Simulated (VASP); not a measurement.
**From one sheet to two: 1T-MgI2 monolayer**

What are the lattice, gap and band positions of 1T-MgI2 monolayer, and what does a second sheet change?

Method: r2SCAN with rVV10; plane waves and PAW (Mg, I), in the first sound run; inputs show where later runs differ, in VASP 6.6.1.

Most raw output is cut from this account.

### 1. Set-up

The cell holds 3 atoms: 1 Mg and 2 I. Cell: a = 4.200 Å, b = 4.200 Å, c = 22.000 Å, α = 90.0°, β = 90.0°, γ = 120.0°. Vacuum lies along c.

As a file:

```cif
data_structure
_symmetry_space_group_name_H-M 'P 1'
_symmetry_Int_Tables_number 1
_cell_length_a 4.2000
_cell_length_b 4.2000
_cell_length_c 22.0000
_cell_angle_alpha 90.000
_cell_angle_beta 90.000
_cell_angle_gamma 120.000
_cell_volume 336.09
loop_
_atom_site_label
_atom_site_type_symbol
_atom_site_fract_x
_atom_site_fract_y
_atom_site_fract_z
_atom_site_occupancy
Mg1 Mg 0.00000 0.00000 0.50000 1
I2 I 0.33333 0.66667 0.41818 1
I3 I 0.66667 0.33333 0.58182 1
```

### 2. Relaxing the monolayer

The sheet's cell relaxes in its plane with the atoms, while the vacuum is kept.

INCAR reads:

```
SYSTEM = MgI2
PREC = Normal
ENCUT = 350
EDIFF = 1E-06
NELM = 120
ISMEAR = 0
SIGMA = 0.03
LREAL = .FALSE.
ALGO = Normal
METAGGA = R2SCAN
LUSE_VDW = .TRUE.
IVDW_NL = 2
BPARAM = 11.95
CPARAM = 0.0093
LASPH = .TRUE.
NBANDS = 14
LORBIT = 11
LWAVE = .FALSE.
LCHARG = .FALSE.
KPAR = 4
IBRION = 2
NSW = 50
ISIF = 3
EDIFFG = -0.015
POTIM = 0.4
IDIPOL = 3
LDIPOL = .TRUE.
DIPOL = 0.5 0.5 0.5
LATTICE_CONSTRAINTS = .TRUE. .TRUE. .FALSE.
```

POSCAR reads:

```
MgI2
1.0
    4.2000000000      0.0000000000      0.0000000000
   -2.1000000000      3.6373066959      0.0000000000
    0.0000000000      0.0000000000     22.0000000000
Mg I
1 2
Direct
    0.0000000000      0.0000000000      0.5000000000
    0.3333333333      0.6666666667      0.4181818182
    0.6666666667      0.3333333333      0.5818181818
```

KPOINTS reads:

```
Automatic mesh
0
Gamma
9 9 1
0 0 0
```

The projector-augmented-wave data sets are Mg and I (PBE family, release 64).

Run with:

```sh
> mpirun -np 4 vasp_std
```

It took 8.5 min on 4 MPI ranks of AMD EPYC 7R43, shared host; peak memory 1.5 GiB; 34 min of CPU time.

The gap is read on the k-mesh alone, so it is an upper bound where the band edges lie off the mesh. The PAW data sets were made with PBE, which is usual practice but a small mismatch for other functionals. The run keeps the 12 symmetry operations of its start, so it cannot find a distortion of lower symmetry.

Relaxation path:

| step | energy less that of the first step (eV) | largest force (eV/Å) | pressure (GPa) | volume (Å³) |
| --- | --- | --- | --- | --- |
| 1 | 0.0000 | 0.6687 | -0.79 | 336.09 |
| 2 | -0.0574 | 0.4839 | -0.41 | 325.21 |
| 3 | -0.0739 | 0.3058 | -0.04 | 316.46 |
| 4 | -0.0865 | 0.2400 | -0.03 | 318.92 |
| 5 | -0.1061 | 0.0414 | 0.00 | 326.35 |
| 6 | -0.1070 | 0.0056 | 0.02 | 328.21 |
| 7 | -0.1070 | 0.0119 | 0.02 | 328.45 |
| 8 | -0.1070 | 0.0032 | -0.01 | 329.18 |

| cell as run | before | after | change |
| --- | --- | --- | --- |
| a (Å) | 4.200 | 4.157 | -1.0 % |
| b (Å) | 4.200 | 4.157 | -1.0 % |

The atoms that moved most (Å, along periodic axes as changes of fractional coordinates times the final cell, across vacuum about the mean position):

| atom | dx | dy | dz | length |
| --- | --- | --- | --- | --- |
| I2 | 0.000 | 0.000 | 0.131 | 0.131 |
| I3 | 0.000 | 0.000 | -0.131 | 0.131 |

Final coordinates:

```xyz
3
Lattice="4.1566 0.0000 0.0000 -2.0783 3.5997 0.0000 0.0000 0.0000 22.0000" Properties=species:S:1:pos:R:3
Mg    0.0000    0.0000   11.0000
I     0.0000    2.3998    9.3312
I     2.0783    1.1999   12.6688
```

This step gave:

```
electronic steps               : 88
electrons                      : 16
free energy (TOTEN)            : -56.1977 eV
Fermi energy                   : -3.858 eV
metallic                       : no
dipole moment                  : 0, 0, 0 e·Å
gap on the k-mesh              : 4.292 eV
least direct gap on the k-mesh : 4.742 eV
```

The run ended after 8 ionic steps, 0.107 eV below its first step, once forces and stress met EDIFFG = -0.015.

### 3. A second relaxation

The plane waves were chosen for the start cell, so the relaxation is repeated from its end.

Changes to INCAR since step 2:

```diff
@@ -21,3 +21,3 @@
 IBRION = 2
-NSW = 50
+NSW = 30
 ISIF = 3
```

POSCAR reads:

```
MgI2
1.0
    4.1565879362      0.0000000000      0.0000000000
   -2.0782939681      3.5997107458      0.0000000000
    0.0000000000      0.0000000000     22.0000000000
Mg I
1 2
Direct
    0.0000000000      0.0000000000      0.5000000000
    0.3333333333      0.6666666667      0.4241456073
    0.6666666667      0.3333333333      0.5758543927
```

KPOINTS is that of step 2.

Run with:

```sh
> mpirun -np 4 vasp_std
```

It took 96 s on 4 MPI ranks; peak memory 1.4 GiB; 6.3 min of CPU time.

Little changed from the start: no atom moved by 0.005 Å and no cell edge by 0.1 %.

Numbers from this step:

```
electronic steps    : 18
free energy (TOTEN) : -56.1973 eV
Fermi energy        : -3.868 eV
```

The start already met the threshold, so nothing moved.

### 4. Potential and states of the slab

A static run writes the electrostatic potential without exchange and correlation (LVHAR), which is flat in the vacuum and gives the level to count from. The dipole correction cancels the field that unlike faces would set up across the vacuum.

INCAR reads:

```
SYSTEM = MgI2
PREC = Normal
ENCUT = 350
EDIFF = 1E-06
NELM = 120
ISMEAR = 0
SIGMA = 0.03
LREAL = .FALSE.
ALGO = Normal
METAGGA = R2SCAN
LUSE_VDW = .TRUE.
IVDW_NL = 2
BPARAM = 11.95
CPARAM = 0.0093
LASPH = .TRUE.
NBANDS = 14
LORBIT = 11
LWAVE = .FALSE.
LCHARG = .TRUE.
IDIPOL = 3
LDIPOL = .TRUE.
DIPOL = 0.5 0.5 0.5
LVHAR = .TRUE.
LVACPOTAV = .TRUE.
NEDOS = 1500
LELF = .TRUE.
```

POSCAR is that of step 3.

KPOINTS is that of step 3.

KPOINTS_OPT reads:

```
Line mode
14
Line-mode
Reciprocal
  0.00000000   0.00000000   0.00000000 GAMMA
  0.50000000   0.00000000   0.00000000 M

  0.50000000   0.00000000   0.00000000 M
  0.33333333   0.33333333   0.00000000 K

  0.33333333   0.33333333   0.00000000 K
  0.00000000   0.00000000   0.00000000 GAMMA
```

Run with:

```sh
> mpirun -np 4 vasp_std
```

It took 85 s on 4 MPI ranks; peak memory 0.74 GiB.

Numbers from this step:

```
Fermi energy                                      : -3.904 eV
least gap on mesh and path                        : 4.239 eV
least direct gap on mesh and path                 : 4.703 eV
vacuum levels                                     : 2.695, 2.695 eV
ionisation potentials of the upper and lower face : 6.733, 6.733 eV
electron affinities of the upper and lower face   : 2.494, 2.494 eV
```

Electronic bands along the path, in eV, zero at the valence-band top; v1 is the highest filled band, c1 the lowest empty one:

| point | v4 | v3 | v2 | v1 | c1 | c2 | c3 | c4 |
| --- | --- | --- | --- | --- | --- | --- | --- | --- |
| Γ | -0.30 | -0.30 | 0.00 | 0.00 | 4.87 | 5.60 | 6.69 | 6.75 |
| 0.46 of the way | -1.19 | -0.77 | -0.53 | -0.18 | 5.26 | 6.23 | 6.79 | 7.27 |
| M | -1.39 | -1.20 | -0.72 | -0.46 | 4.24 | 6.11 | 6.23 | 7.21 |
| 0.54 of the way | -1.94 | -1.52 | -0.84 | -0.65 | 4.86 | 6.93 | 6.98 | 7.35 |
| K | -2.48 | -1.96 | -0.78 | -0.78 | 5.07 | 7.11 | 7.11 | 8.65 |
| 0.54 of the way | -1.60 | -0.74 | -0.64 | -0.40 | 5.51 | 6.69 | 6.78 | 7.22 |
| Γ | -0.30 | -0.30 | 0.00 | 0.00 | 4.87 | 5.60 | 6.69 | 6.75 |

Of the projections kept (Mg, I), the largest for each band there; the rest of the weight can lie on other orbitals:

| point | v4 | v3 | v2 | v1 | c1 | c2 | c3 | c4 |
| --- | --- | --- | --- | --- | --- | --- | --- | --- |
| Γ | I 0.99 | I 0.99 | I 0.98 | I 0.98 | I 0.62 | I 0.72 | I 0.68 | I 1.00 |
| M | I 0.97 | I 0.96 | I 0.99 | I 0.99 | Mg 0.54 | I 0.79 | I 0.86 | I 0.71 |
| K | I 0.96 | I 0.95 | I 0.99 | I 0.99 | I 0.53 | I 0.79 | I 0.79 | I 0.85 |
| Γ | I 0.99 | I 0.99 | I 0.98 | I 0.98 | I 0.62 | I 0.72 | I 0.68 | I 1.00 |

Zero at the Fermi level. Planar average of the electrostatic potential against height:

height (Å), planar average of the electrostatic potential (eV) and a bar from the least value:
```
      0.0        6.6 ##############################
      0.5        6.6 ##############################
      1.0        6.6 ##############################
      1.5        6.6 ##############################
      2.0        6.6 ##############################
      2.5        6.6 ##############################
      3.0        6.6 ##############################
      3.5        6.6 ##############################
      4.0        6.6 ##############################
      4.5        6.6 ##############################
      5.0        6.6 ##############################
      5.5        6.6 ##############################
      6.0        6.6 ##############################
      6.5        6.6 ##############################
      7.0        6.6 ##############################
      7.5        6.4 ##############################
      8.0        5.6 ############################
      8.5        1.6 #####################
      9.0       -8.0 ####
      9.5      -10.4 
     10.0       -3.8 ############
     10.5       -0.5 #################
     11.0       -1.3 ################
     11.5       -0.5 #################
     12.0       -3.8 ############
     12.5      -10.4 
     13.0       -8.0 ####
     13.5        1.6 #####################
     14.0        5.6 ############################
     14.5        6.4 ##############################
     15.0        6.6 ##############################
     15.5        6.6 ##############################
     16.0        6.6 ##############################
     16.5        6.6 ##############################
     17.0        6.6 ##############################
     17.5        6.6 ##############################
     18.0        6.6 ##############################
     18.5        6.6 ##############################
     19.0        6.6 ##############################
     19.5        6.6 ##############################
     20.0        6.6 ##############################
     20.5        6.6 ##############################
     21.0        6.6 ##############################
     21.5        6.6 ##############################
```

Density of states in the PAW spheres, an atom over height of the layer and energy from the Fermi level.

Values in states/eV, 22 rows by 3 columns, each cell a mean:
```
0.00 0.00 0.00
0.14 0.00 0.14
0.87 0.02 0.87
1.95 0.06 1.95
1.08 0.05 1.08
1.04 0.07 1.04
0.36 0.03 0.36
0.37 0.04 0.37
0.62 0.08 0.62
0.70 0.17 0.70
0.30 0.09 0.30
0.02 0.01 0.02
0.00 0.00 0.00
0.00 0.00 0.00
0.00 0.00 0.00
0.00 0.00 0.00
0.00 0.00 0.00
0.00 0.00 0.00
0.00 0.00 0.00
0.00 0.00 0.00
0.00 0.00 0.00
0.00 0.00 0.00
```
Columns: height of the layer (Å) from 9.3 to 12.7; rows upwards: energy from the Fermi level (eV) from -7.9 to 0.5.

ELF in the ca plane at fractional y = 0.000, with atoms of Mg within 0.2 Å of it. It is the smooth field of the valence electrons, not physical close to the nuclei.

Ten even steps from '0' (0.00) to '9' (0.83), each cell a mean:
```
00000000000000000000111000011000000000000000
00000000000000000112343201344321000000000000
00000000000000012456776412577765310000000000
00000000000000135789998412689988642000000000
00000000000000247899998412699999863100000000
00000000000000247899998412699999863100000000
00000000000000136899998412689998752100000000
00000000000000013578887412688876421000000000
00000000000000001234555301455542100000000000
00000000000000000001122000122100000000000000
00000000000000000000000000000000000000000000
```
Columns run along c (16.0 Å, from fractional 0.10 to 0.83 of the cell), rows up along a (4.2 Å). Atoms in or near the plane, at fractional coordinates: Mg at (0.50, 0.00).

Valence density in the ca plane at fractional y = 0.000, with atoms of Mg within 0.2 Å of it. It is the smooth field of the valence electrons, not physical close to the nuclei.

Ten even steps from '0' (0.00 e/Å³) to '9' (0.34 e/Å³), each cell a mean:
```
00000000000000000000111100111100000000000000
00000000000000000011222111122211000000000000
00000000000000000123443221234432100000000000
00000000000000000135664322346653200000000000
00000000000000001258986322358985210000000000
00000000000000001258996322368985210000000000
00000000000000000246875322357874200000000000
00000000000000000124554322245542100000000000
00000000000000000012233211233221000000000000
00000000000000000001121100112110000000000000
00000000000000000000111000011100000000000000
```
Columns run along c (16.0 Å, from fractional 0.10 to 0.83 of the cell), rows up along a (4.2 Å). Atoms in or near the plane, at fractional coordinates: Mg at (0.50, 0.00).

The map of layer states is cut here 0.5 eV above the Fermi level, so it leaves out the states above that.

The vacuum level lies 6.73 eV above the highest filled level at the upper face; both faces agree, as the slab has next to no dipole.

The program found no field-free point at its default tolerance, but its printed level agrees with the flat part of the planar average.

### 5. The slab in a field, field -0.1

A field across the slab, with the atoms held, gives the electronic response: the dipole changes linearly with the field, and the energy has a linear term from the slab's own dipole and a quadratic one from its polarisability.

Changes to INCAR since step 4:

```diff
@@ -18,3 +18,4 @@
 LWAVE = .FALSE.
-LCHARG = .TRUE.
+LCHARG = .FALSE.
+KPAR = 4
 IDIPOL = 3
@@ -22,5 +23,2 @@
 DIPOL = 0.5 0.5 0.5
-LVHAR = .TRUE.
-LVACPOTAV = .TRUE.
-NEDOS = 1500
-LELF = .TRUE.
+EFIELD = -0.1
```

POSCAR is that of step 4.

KPOINTS is that of step 4.

Run with:

```sh
> mpirun -np 4 vasp_std
```

Wall time 89 s (4 MPI ranks); peak memory 1.4 GiB.

Numbers from this step:

```yaml
electronic_steps: 16
free_energy_toten: -56.1993 eV
fermi_energy: -3.842 eV
dipole_moment: 0, 0, -0.04100 e·Å
gap_on_the_k_mesh: 4.287 eV
least_direct_gap_on_the_k_mesh: 4.739 eV
```

VASP counts the dipole in electrons times Å, so a positive number points the physical dipole along −c. A positive EFIELD is likewise a physical field along −c.

Energy at zero smearing: -56.19929 eV.

### 6. The slab in a field, field 0.1

Changes to INCAR since step 5:

```diff
@@ -23,2 +23,2 @@
 DIPOL = 0.5 0.5 0.5
-EFIELD = -0.1
+EFIELD = 0.1
```

POSCAR is that of step 5.

KPOINTS is that of step 5.

Run with:

```sh
> mpirun -np 4 vasp_std
```

Wall time 88 s (4 MPI ranks); peak memory 1.4 GiB; 5.8 min of CPU time.

Numbers from this step:

- Fermi energy: -3.843 eV
- dipole moment: 0, 0, 0.04090 e·Å
- least direct gap on the k-mesh: 4.738 eV

Energy at zero smearing: -56.19930 eV.

### 7. With spin-orbit coupling

This step: r2SCAN with rVV10, spin-orbit coupling; plane waves and PAW (Mg, I) (VASP 6.6.1).

For heavy elements spin-orbit coupling shifts the highest filled levels.

Changes to INCAR since step 6:

```diff
@@ -15,4 +15,7 @@
 LASPH = .TRUE.
-NBANDS = 14
-LORBIT = 11
+LNONCOLLINEAR = .TRUE.
+MAGMOM = 0 0 0 0 0 0 0 0 0
+NBANDS = 28
+GGA_COMPAT = .FALSE.
+LSORBIT = .TRUE.
 LWAVE = .FALSE.
@@ -23,2 +26 @@
 DIPOL = 0.5 0.5 0.5
-EFIELD = 0.1
```

POSCAR is that of step 6.

KPOINTS is that of step 6.

KPOINTS_OPT is that of step 4.

Run with:

```sh
> mpirun -np 4 vasp_ncl
```

Wall time 19 min (4 MPI ranks); peak memory 3.1 GiB.

Numbers from this step:

```yaml
electronic_steps: 60
free_energy_toten: -56.4301 eV
fermi_energy: -3.538 eV
least_gap_on_mesh_and_path: 3.894 eV
least_direct_gap_on_mesh_and_path: 4.494 eV
dipole_moment: 0, 0, 0 e·Å
```

On-site spin-orbit energy by atom:

| atom | on-site spin-orbit energy (eV) |
| --- | --- |
| Mg1 | 0.000 |
| I2 | -0.234 |
| I3 | -0.234 |

Electronic bands along the path, in eV, zero at the valence-band top; v1 is the highest filled band, c1 the lowest empty one:

| point | v4 | v3 | v2 | v1 | c1 | c2 | c3 | c4 |
| --- | --- | --- | --- | --- | --- | --- | --- | --- |
| Γ | -0.31 | -0.31 | 0.00 | 0.00 | 4.53 | 4.53 | 5.25 | 5.25 |
| 0.46 of the way | -0.85 | -0.85 | -0.35 | -0.35 | 4.92 | 4.92 | 5.89 | 5.90 |
| M | -1.28 | -1.27 | -0.60 | -0.60 | 3.89 | 3.90 | 5.76 | 5.77 |
| 0.54 of the way | -1.22 | -1.22 | -0.85 | -0.85 | 4.51 | 4.52 | 6.56 | 6.58 |
| K | -1.15 | -1.14 | -1.00 | -1.00 | 4.72 | 4.72 | 6.71 | 6.76 |
| 0.54 of the way | -0.93 | -0.93 | -0.53 | -0.53 | 5.16 | 5.16 | 6.34 | 6.36 |
| Γ | -0.31 | -0.31 | 0.00 | 0.00 | 4.53 | 4.53 | 5.25 | 5.25 |

On this path the gap is indirect, 3.89 eV, with the valence top at Γ and the conduction bottom at M. The least direct gap is 4.49 eV.

### 8. A rigid stacking

This step: r2SCAN with rVV10; plane waves and PAW (Mg, I) (VASP 6.6.1).

System of this step: bilayer of 1T-MgI2 monolayer. The cell holds 6 atoms: 2 Mg and 4 I. Cell: a = 4.157 Å, b = 4.157 Å, c = 26.775 Å, α = 90.0°, β = 90.0°, γ = 120.0°. upper sheet same orientation, shifted by (0.00, 0.00). Vacuum lies along c.

Two rigid sheets are set at a typed distance in several high-symmetry stackings, to find where to start. The upper sheet is shifted or turned in the plane and never flipped over.

Changes to INCAR since step 7:

```diff
@@ -3,3 +3,3 @@
 ENCUT = 350
-EDIFF = 1E-06
+EDIFF = 1E-05
 NELM = 120
@@ -15,7 +15,4 @@
 LASPH = .TRUE.
-LNONCOLLINEAR = .TRUE.
-MAGMOM = 0 0 0 0 0 0 0 0 0
-NBANDS = 28
-GGA_COMPAT = .FALSE.
-LSORBIT = .TRUE.
+NBANDS = 22
+LORBIT = 11
 LWAVE = .FALSE.
```

POSCAR reads:

```
MgI2
1.0
    4.1565879362      0.0000000000      0.0000000000
   -2.0782939681      3.5997107458      0.0000000000
    0.0000000000      0.0000000000     26.7751865576
Mg I
2 4
Direct
    0.0000000000      0.0000000000      0.3797843400
    0.0000000000      0.0000000000      0.6202156600
    0.3333333300      0.6666666700      0.3174581100
    0.6666666700      0.3333333300      0.4421105800
    0.3333333300      0.6666666700      0.5578894200
    0.6666666700      0.3333333300      0.6825418900
```

KPOINTS is that of step 7.

Run with:

```sh
> mpirun -np 4 vasp_std
```

It took 2.3 min on 4 MPI ranks; peak memory 1.7 GiB.

Numbers from this step:

```yaml
electronic_steps: 18
electrons: 32
free_energy_toten: -112.4995 eV
fermi_energy: -2.098 eV
gap_on_the_k_mesh: 4.206 eV
least_direct_gap_on_the_k_mesh: 4.596 eV
```

Force by atom:

| atom | x (eV/Å) | y (eV/Å) | z (eV/Å) | size |
| --- | --- | --- | --- | --- |
| Mg1 | 0.000 | 0.000 | -0.029 | 0.029 |
| Mg2 | 0.000 | 0.000 | 0.029 | 0.029 |
| I3 | 0.000 | 0.000 | 0.004 | 0.004 |
| I4 | 0.000 | 0.000 | -0.275 | 0.275 |
| I5 | 0.000 | 0.000 | 0.275 | 0.275 |
| I6 | 0.000 | 0.000 | -0.004 | 0.004 |

Energy at zero smearing: -112.49954 eV.

### 9. A rigid stacking

INCAR is that of step 8.

POSCAR reads:

```
MgI2
1.0
    4.1565879362      0.0000000000      0.0000000000
   -2.0782939681      3.5997107458      0.0000000000
    0.0000000000      0.0000000000     26.7751865576
Mg I
2 4
Direct
    0.0000000000      0.0000000000      0.3797843400
    0.3333333300      0.6666666700      0.6202156600
    0.3333333300      0.6666666700      0.3174581100
    0.6666666700      0.3333333300      0.4421105800
    0.6666666700      0.3333333300      0.5578894200
    0.0000000000      1.0000000000      0.6825418900
```

KPOINTS is that of step 8.

Run with:

```sh
> mpirun -np 4 vasp_std
```

The job ended after 2.3 min (4 MPI ranks; peak memory 1.6 GiB; 9 min of CPU time).

Energy at zero smearing: -111.77481 eV.

### 10. A rigid stacking

INCAR is that of step 9.

POSCAR reads:

```
MgI2
1.0
    4.1565879362      0.0000000000      0.0000000000
   -2.0782939681      3.5997107458      0.0000000000
    0.0000000000      0.0000000000     26.7751865576
Mg I
2 4
Direct
    0.0000000000      0.0000000000      0.3797843400
    0.6666666700      0.3333333300      0.6202156600
    0.3333333300      0.6666666700      0.3174581100
    0.6666666700      0.3333333300      0.4421105800
    1.0000000000      0.0000000000      0.5578894200
    0.3333333300      0.6666666700      0.6825418900
```

KPOINTS is that of step 9.

Run with:

```sh
> mpirun -np 4 vasp_std
```

It took 1.9 min on 4 MPI ranks; peak memory 1.6 GiB; 7.6 min of CPU time.

Energy at zero smearing: -112.49011 eV.

### 11. A rigid stacking

INCAR is that of step 10.

POSCAR reads:

```
MgI2
1.0
    4.1565879362      0.0000000000      0.0000000000
   -2.0782939681      3.5997107458      0.0000000000
    0.0000000000      0.0000000000     26.7751865576
Mg I
2 4
Direct
    0.0000000000      0.0000000000      0.3797843400
    0.0000000000      0.0000000000      0.6202156600
    0.3333333300      0.6666666700      0.3174581100
    0.6666666700      0.3333333300      0.4421105800
    0.6666666700      0.3333333300      0.5578894200
    0.3333333300      0.6666666700      0.6825418900
```

KPOINTS is that of step 10.

Run with:

```sh
> mpirun -np 4 vasp_std
```

Elapsed: 2.1 min, on 4 MPI ranks; peak memory 1.7 GiB; 8.5 min of CPU time.

Energy at zero smearing: -111.77205 eV.

### 12. A rigid stacking

INCAR is that of step 11.

POSCAR reads:

```
MgI2
1.0
    4.1565879362      0.0000000000      0.0000000000
   -2.0782939681      3.5997107458      0.0000000000
    0.0000000000      0.0000000000     26.7751865576
Mg I
2 4
Direct
    0.0000000000      0.0000000000      0.3797843400
    0.3333333300      0.6666666700      0.6202156600
    0.3333333300      0.6666666700      0.3174581100
    0.6666666700      0.3333333300      0.4421105800
    0.0000000000      1.0000000000      0.5578894200
    0.6666666700      0.3333333300      0.6825418900
```

KPOINTS is that of step 11.

Run with:

```sh
> mpirun -np 4 vasp_std
```

Wall time 2.2 min (4 MPI ranks); peak memory 1.7 GiB.

Energy at zero smearing: -112.49549 eV.

(Continued in part 2 of 2.)

[Lines on the potential files, build, host, timing and source positions are cut from VASP's logs without a mark.]

[Logs are printed without paths, hosts, clocks, repeated set-up lines and the standing remarks that a program may print on its own settings, such as how far it seeks lower states.]

[Hosts, paths, dates, database ids (printed as entryN), source tags and the programs' standing remarks are cut or masked in the printed files.]

[Runs that stopped without an error message from VASP are left out.]

[In band tables of VASP the shares of atoms and orbitals are scaled to a sum of 1 inside the atoms' spheres.]
